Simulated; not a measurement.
Computed with DFT PBE, scalar-relativistic, plane waves, PAW. All cells share a 420 eV cutoff and Γ-centred k meshes spaced at most about 0.3 Å⁻¹ (about 0.25 or finer for metals, 2π included). No spin polarisation.

Temperature and zero-point effects are left out.

**Question.** Order these relaxed structures of Ge₇P by energy, lowest first, with the energy over the lowest of them.
A.

```
CELL_PARAMETERS angstrom
4.00526 0.00000 0.00000
-2.00263 3.46866 0.00000
0.00000 0.00000 26.40339
ATOMIC_POSITIONS crystal
Ge 0.00000 0.00000 0.57274
Ge 0.33333 0.66667 0.69931
Ge 0.00000 0.00000 0.66721
Ge 0.33333 0.66667 0.17391
Ge 0.66667 0.33333 0.20621
Ge 0.66667 0.33333 0.82609
Ge 0.33333 0.66667 0.79379
Ge 0.00000 0.00000 0.04719
Ge 0.33333 0.66667 0.07952
Ge 0.00000 0.00000 0.95281
Ge 0.66667 0.33333 0.92048
Ge 0.00000 0.00000 0.42726
Ge 0.66667 0.33333 0.30069
Ge 0.00000 0.00000 0.33279
P 0.66667 0.33333 0.53773
P 0.33333 0.66667 0.46227
```

B.

```
CELL_PARAMETERS angstrom
4.14040 0.00000 0.00000
0.00000 4.14040 0.00000
0.00000 0.00000 11.03539
ATOMIC_POSITIONS crystal
Ge 0.50000 0.50000 0.24196
Ge 0.50000 0.00000 0.37061
Ge 0.50000 0.50000 0.75804
Ge 0.00000 0.50000 0.62939
Ge 0.50000 0.00000 0.88587
Ge 0.00000 0.00000 0.50000
Ge 0.00000 0.50000 0.11413
P 0.00000 0.00000 0.00000
```

**Answer.** A (0 meV/atom), B (25 meV/atom). Forms: A P-3m1; B P-4m2. Counting Ge atoms around P (those within 1.25 times the shortest such distance or 1.15 times the sum of covalent radii, 1.27 where that leaves under three): A has P 3; B has P 4. A and B both hold Ge–Ge nets. Both come from invented guesses. Even the lowest of the cells shown lies +0.03 eV/atom against the elements.

For metals, differences of a few meV/atom aren't resolved. No dispersion correction is applied, so the spacing and binding between layers, chains or molecules are poorly described (P-3m1), and this can change margins and order among such cells. Cells relaxed within their symmetry can be saddle points. Some structure types and database cells were kept out of the candidates from the start, so a known form may be missing.
